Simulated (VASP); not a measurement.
# MnO: spin-polarised run without U

MnO, Pmmn (no. 59), 4 atoms in the cell. LDA; PAW potentials Mn_pv, O (LDA set).

Form of DFT+U: none; U: none; Moments started: antiparallel.

## Input

INCAR:
```
PREC = Accurate
ENCUT = 520
EDIFF = 1E-6
NELM = 200
ALGO = Normal
ISMEAR = 0
SIGMA = 0.05
LREAL = False
LASPH = True
LMAXMIX = 4
LORBIT = 11
LWAVE = False
LCHARG = False
GGA = CA
VOSKOWN = 1
ISPIN = 2
MAGMOM = 5 -5 0 0
ISIF = 2
AMIX = 0.2
BMIX = 1E-4
AMIX_MAG = 0.8
BMIX_MAG = 1E-4
```

KPOINTS:
```
k-points
0
Gamma
  7 5 7
```

POSCAR:
```
MnO
1.0
    3.1546052866      0.0000000000      0.0000000000
    0.0000000000      4.3970589100      0.0000000000
    0.0000000000      0.0000000000      3.0965936558
Mn O
2 2
Direct
    0.5000000000      0.0000000000      0.7282831900
    0.0000000000      0.5000000000      0.2717168100
    0.0000000000      0.0000000000      0.2362179100
    0.5000000000      0.5000000000      0.7637820900
```

Commands:
```
cat potpaw_LDA.64/Mn_pv/POTCAR potpaw_LDA.64/O/POTCAR > POTCAR
mpirun -np 4 vasp_std > vasp.out
```

## Result

- Gap (eV): 0.00
- Largest site moment (muB): 4.21

The moments started antiparallel.

Limits: The cell is the same for all forms and was relaxed for none; one set of starting moments was run, so another spin state or magnetic order may lie lower; functionals without U often close the gap of such magnetic crystals.

VASP 6.6.1 took 29 s on 4 cores (Intel Xeon 6975P-C (Granite Rapids)), a shared host.
